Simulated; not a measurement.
Computed with DFT PBE, scalar-relativistic, plane waves, PAW. Settings: cutoff 420 eV, Γ-centred meshes spaced at most about 0.3 Å⁻¹ (2π included), Gaussian smearing. No spin polarisation in the final relaxations.

These are static total energies at zero pressure. All come from trial cells, and lower structures may exist.

Task: Which of these relaxed structures of SnPbSe₂ is the lowest in energy?
A.

```xyz
4
Lattice="4.3874 0.0000 0.0000 0.0000 2.1596 6.0900 0.0000 -2.1596 6.0900" Properties=species:S:1:pos:R:3 pbc="T T T"
Sn    2.1937    0.0000    4.4656
Pb    0.0000    0.0000    7.6298
Se    0.0000    0.0000   10.5057
Se    2.1937    0.0000    1.7590
```

B.

```xyz
4
Lattice="4.3813 0.0000 0.0000 0.0000 4.3362 0.0000 -0.0601 0.0000 6.1926" Properties=species:S:1:pos:R:3 pbc="T T T"
Sn    2.0542    2.1681    3.1991
Pb    4.3505    0.0000    0.0467
Se    0.0928    0.0000    3.0803
Se    2.1449    2.1681    6.0590
```

Result: B. It has Sn and Pb ordered on rock salt sites, space group Pm (No. 6); the next, A, with space group Amm2 (No. 38), lies 27 meV/atom higher. Counting Se atoms around Pb and Sn (those within 1.25 times the shortest such distance or 1.15 times the sum of covalent radii; a plus sign parts nearer from farther groups), the lowest has Sn 3+3, Pb 6 and the next has Sn 1+4, Pb 5.

Weakly bound directions are ill-defined at this level, which has no dispersion term (Amm2), and this can change margins and order among such cells. Spin–orbit coupling, which can matter for Pb, is left out. Cells relaxed within their symmetry can be saddle points. Some types were kept out of the candidates beforehand, so the set may lack a known form.

Time and hardware: of two of the runs behind this (PBE cell relaxation; inputs of 4 atoms), the shorter took 3 min of wall time and the longer 4.2 min, on one thread of Intel Xeon Platinum 8259CL (Skylake/Cascade Lake). Launch command: `dft run input.yaml --threads 1 --pin off --max-ram 2560MiB --backend cpu --events-out ev --progress --plain --runs-dir out`. The hosts were shared, so the times are rough. The program was a development build.
